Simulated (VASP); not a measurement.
# VASP 6.6.1 run: MgZnO2

INCAR

```
NELM = 66
SIGMA = 0.02
ENCUT = 350
LDAUU = 0 0 1.0
IBRION = -1
PREC = Accurate
LDAUJ = 0 0 0
LREAL = .FALSE.
NBANDS = 21
LASPH = .TRUE.
LCHARG = .FALSE.
LDAUL = -1 -1 2
NSW = 0
ISIF = 2
LDAU = .TRUE.
LDAUTYPE = 2
GGA = PE
LWAVE = .FALSE.
EDIFF = 1E-7
LMAXMIX = 4
ISMEAR = -1
```

KPOINTS

```
KPOINTS created by Atomic Simulation Environment
0
Gamma
8 8 6
0 0 0
```

POSCAR

```
Mg O  Zn
 1.0000000000000000
     2.9993138445000000    0.0205452998000000    0.0000000000000000
     0.0205452998000000    2.9993138445000000    0.0000000000000000
     0.0000000000000000    0.0000000000000000    4.2340485834999999
 Mg  O   Zn
   1   2   1
Cartesian
  0.0000000000000000  0.0000000000000000  0.0000000000000000
  0.0000000000000000  0.0000000000000000  2.1170242917500004
  1.5099295721500003  1.5099295721500003  0.0000000000000000
  1.5099295721500003  1.5099295721500003  2.1170242917500004
```

The recommended PBE PAW datasets give the neutral cell 26 valence electrons.

Command

```
mpirun -np 1 vasp_std
```

**Question.** Predict the outcome of this run.

**Answer.** It converged. Results: gap between bands v and c on the k mesh 1.74 eV; least direct gap on the k mesh 2.93 eV; pressure -9.7 GPa. Band v is the last that the valence electrons fill when counted band by band, and c is the next.

OSZICAR

```
N       E                     dE             d eps       ncg     rms          rms(c)
DAV:   1     0.142762909281E+03    0.14276E+03   -0.10704E+04  3768   0.118E+03
DAV:   2    -0.118210969992E+02   -0.15458E+03   -0.14582E+03  3825   0.283E+02
DAV:   3    -0.234456261643E+02   -0.11625E+02   -0.11547E+02  4072   0.829E+01
DAV:   4    -0.235623772452E+02   -0.11675E+00   -0.11671E+00  3872   0.858E+00
DAV:   5    -0.235630098616E+02   -0.63262E-03   -0.63261E-03  3998   0.651E-01    0.120E+01
DAV:   6    -0.205801946956E+02    0.29828E+01   -0.59868E+00  5092   0.600E+01    0.754E+00
DAV:   7    -0.206605373901E+02   -0.80343E-01   -0.16761E+00  3668   0.115E+01    0.446E+00
DAV:   8    -0.206385823927E+02    0.21955E-01   -0.22860E-01  3816   0.385E+00    0.987E-01
DAV:   9    -0.206209271227E+02    0.17655E-01   -0.42623E-02  4659   0.333E+00    0.165E-01
DAV:  10    -0.206214656650E+02   -0.53854E-03   -0.86740E-03  3643   0.675E-01    0.629E-02
DAV:  11    -0.206215848794E+02   -0.11921E-03   -0.20020E-04  3713   0.205E-01    0.136E-02
DAV:  12    -0.206215917467E+02   -0.68673E-05   -0.21555E-05  4653   0.100E-01    0.836E-03
DAV:  13    -0.206215912601E+02    0.48654E-06   -0.50500E-06  4509   0.380E-02    0.260E-03
DAV:  14    -0.206215911577E+02    0.10242E-06   -0.52348E-07  3793   0.601E-03    0.506E-04
DAV:  15    -0.206215911579E+02   -0.18235E-09   -0.25340E-08  1929   0.273E-03
   1 F= -.20621591E+02 E0= -.20621591E+02  d E =-.290528E-11
```

On sound settings PBE gives a gap of 1.62 eV on its mesh and a pressure of 7.0 GPa for the intended cell.

Time and hardware: the VASP run behind this (4 atoms in its input) took 29 s of wall time on one MPI rank of Intel Xeon Platinum 8488C. The host was shared, so the time is rough.
